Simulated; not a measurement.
Level of theory: DFT PBE, scalar-relativistic, plane waves, PAW. All cells share a 420 eV cutoff and Γ-centred k meshes spaced at most about 0.3 Å⁻¹ (about 0.25 or finer for metals, 2π included). No spin polarisation in the final relaxations.

Each of these unrelaxed guesses is relaxed in cell and atoms within its symmetry. A guess keeps its type if space group and coordination stay and the shape of the cell changes little (axis ratios within about 15 %, angles within 6°); the volume may change.

1. BeS4

```
Be S
1.0
     4.77061    0.00000    0.00000
    -2.38530    4.13147    0.00000
     0.00000    0.00000    5.02886
Be S
1 4
Cartesian
  0.0000 0.0000 0.0000
  0.0000 2.7543 3.4825
  0.0000 2.7543 1.5464
  2.3853 1.3772 1.5464
  2.3853 1.3772 3.4825
```

2. LuHfO2

```
Lu Hf O
1.0
     3.13022    0.00000    0.00000
    -1.56511    2.71085    0.00000
     0.00000    0.00000    5.84823
Lu Hf O
1 1 2
Direct
  0.00000 0.00000 0.00000
  0.00000 0.00000 0.50000
  0.33333 0.66667 0.24500
  0.66667 0.33333 0.75500
```

3. CdGaC2N2

```
Cd Ga C N
1.0
     4.19163    0.00000    0.00000
     1.97642    4.03142    0.00000
     1.52045    0.49422    9.25650
Cd Ga C N
1 1 2 2
Direct
  0.50000 0.50000 0.50000
  0.00000 0.00000 0.00000
  0.18360 0.81640 0.81640
  0.81640 0.18360 0.18360
  0.29689 0.70311 0.70311
  0.70311 0.29689 0.29689
```

Task: Which guesses survive the relaxation?

Result: Guesses 1 and 2 keep their type.

```csv
guess,kept,start group,end group,V start (Å³/atom),V end,"b/a and c/a, end over start",nearest neighbours start,nearest neighbours end
1,yes,P6/mmm,P6/mmm,19.8,22.1,"1.00, 0.91","Be 12, S 1","Be 12, S 1"
2,yes,P-3m1,P-3m1,12.4,12.7,"1.00, 1.14","Hf 6, Lu 6, O 6","Hf 6, Lu 6, O 6"
3,no,P-1,P6/mmm,26.1,16.3,-,"C 1, Cd 2, Ga 2, N 1","C 1, Cd 2, Ga 2, N 1"
```

Neighbours count within 15 % of an atom's shortest distance; end groups are read at 0.02 Å (0.05 Å in metals).

No dispersion correction is applied, so the spacing and binding between layers, chains or molecules are poorly described (BeS4 P6/mmm). These runs have no spin–orbit coupling, which can matter for Hf. In LuHfO2 P-3m1, CdGaC2N2 P6/mmm an odd number of electrons in the primitive cell allows no gap without spin; a larger cell or a magnetic state could open one. Cells relaxed within their symmetry can be saddle points.

Run times: 3 of the runs behind this (PBE cell relaxation; inputs of 4 to 6 atoms) needed 29 s to 4 min of wall time each, on one thread of various Intel Xeon processors. Launch command: `dft run input.yaml --threads 1 --pin off --max-ram 2560MiB --backend cpu --events-out ev --progress --plain --runs-dir out`. The hosts were shared, so the times are rough. The program was a development build.
